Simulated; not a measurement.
# Relaxing CdO in the zincblende type

First guess:

```xyz
2
Lattice="0.0000 2.4214 2.4214 2.4214 0.0000 2.4214 2.4214 2.4214 0.0000" Properties=species:S:1:pos:R:3 pbc="T T T"
Cd    0.0000    0.0000    0.0000
O     1.2107    1.2107    1.2107
```

Computed with DFT, PBE, PAW with the program's default frozen-core files, scalar-relativistic.

Cell and atoms relax within the symmetry of the start on a 13×13×13 k mesh with 0.05 eV Fermi–Dirac smearing.

The start is built from a prototype, known or not as a phase of this compound; the cutoff is 420 eV.

**Question.** What is the pressure of the first guess?

**Answer.** 24.4 GPa.

**Question.** What does it relax to?

**Answer.** a = 5.134 Å, b = 5.134 Å, c = 5.134 Å, α = 90.00°, β = 90.00°, γ = 90.00° (conventional cell), 16.92 Å³ per atom:
Space group F-43m (No. 216). a = 5.134 Å, b = 5.134 Å, c = 5.134 Å, α = 90.00°, β = 90.00°, γ = 90.00°
```json
{"atom": "Cd", "site": "4a", "symmetry": "-43m", "x": "0.0000", "y": "0.0000", "z": "0.0000"}
{"atom": "O", "site": "4d", "symmetry": "-43m", "x": "0.2500", "y": "0.2500", "z": "0.7500"}
```

**Question.** How much energy does the relaxation release?

**Answer.** 176 meV/atom.

Timing: the run behind this (2 atoms in its input) needed 20 s of wall time on one thread of Arm Neoverse V2, with a peak memory of 0.34 GiB. The command was `dft run input.yaml --threads 1 --pin off --max-ram 2048MiB --backend cpu --events-out ev --progress --plain --runs-dir out`. The host was shared with other jobs. The program was a development build.
